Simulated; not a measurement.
Level of theory: DFT PBE, scalar-relativistic, plane waves, PAW. Settings: cutoff 420 eV, Γ-centred meshes spaced at most about 0.3 Å⁻¹, and about 0.25 Å⁻¹ or finer for metals (2π included), Gaussian smearing. No spin polarisation.

Each guess is relaxed in cell and atoms at zero pressure, on a coarse mesh first where it starts far from rest and then on a converged one. The steps can't lower the symmetry of the start, but it can rise. Energies are static (0 K, no zero-point motion).

Two unrelaxed guesses for MgBe₂Te₂O:

A.

```yaml
crystal:
  lattice:
    - [4.15134, 0.00000, 0.00000]
    - [0.00000, 4.15134, 0.00000]
    - [0.00000, 0.00000, 6.65146]
  atoms:
    - { symbol: Mg, position: [0.00000, 0.00000, 0.69730] }
    - { symbol: Be, position: [0.50000, 0.00000, 0.99462] }
    - { symbol: Be, position: [0.00000, 0.50000, 0.99462] }
    - { symbol: Te, position: [0.50000, 0.50000, 0.82875] }
    - { symbol: Te, position: [0.00000, 0.00000, 0.16438] }
    - { symbol: O, position: [0.50000, 0.50000, 0.32032] }
```

B.

```yaml
crystal:
  lattice:
    - [4.55975, 0.00000, 0.00000]
    - [0.00000, 4.55975, 0.00000]
    - [0.00000, 0.00000, 5.98326]
  atoms:
    - { symbol: Mg, position: [0.50000, 0.50000, 0.78714] }
    - { symbol: Be, position: [0.50000, 0.00000, 0.73748] }
    - { symbol: Be, position: [0.00000, 0.50000, 0.73748] }
    - { symbol: Te, position: [0.00000, 0.00000, 0.76577] }
    - { symbol: Te, position: [0.50000, 0.50000, 0.14898] }
    - { symbol: O, position: [0.00000, 0.00000, 0.19012] }
```

Question: Which guess leads to the lower structure, and by how much?

Answer: Both fall into one structure. A: P4mm at 19.1 Å³/atom → P4mm at 22.8 Å³/atom; B: P4mm at 20.7 Å³/atom → P4mm at 22.8 Å³/atom. Conventional cell: a = 3.679 Å, c = 10.108 Å. Around Mg lie 4 Te at 2.76 Å and 1 Te at 3.07 Å; Be is surrounded by 2 O at 1.90 Å and 2 Te at 2.43 Å; Te on its first site is surrounded by 4 Mg at 2.76 Å; O is surrounded by 4 Be at 1.90 Å; 1 more site not described.

```xyz
6
Lattice="3.6794 0.0000 0.0000 0.0000 3.6794 0.0000 0.0000 0.0000 10.1076" Properties=species:S:1:pos:R:3 pbc="T T T"
Mg    0.0000    0.0000    6.1347
Be    1.8397    0.0000    1.4803
Be    0.0000    1.8397    1.4803
Te    1.8397    1.8397    7.0527
Te    0.0000    0.0000    3.0686
O     1.8397    1.8397    0.9988
```

Ends held by symmetry can be saddle points. No dispersion correction is applied, so the spacing and binding between layers, chains or molecules are poorly described. Spin–orbit coupling, which can matter for Te, is left out.
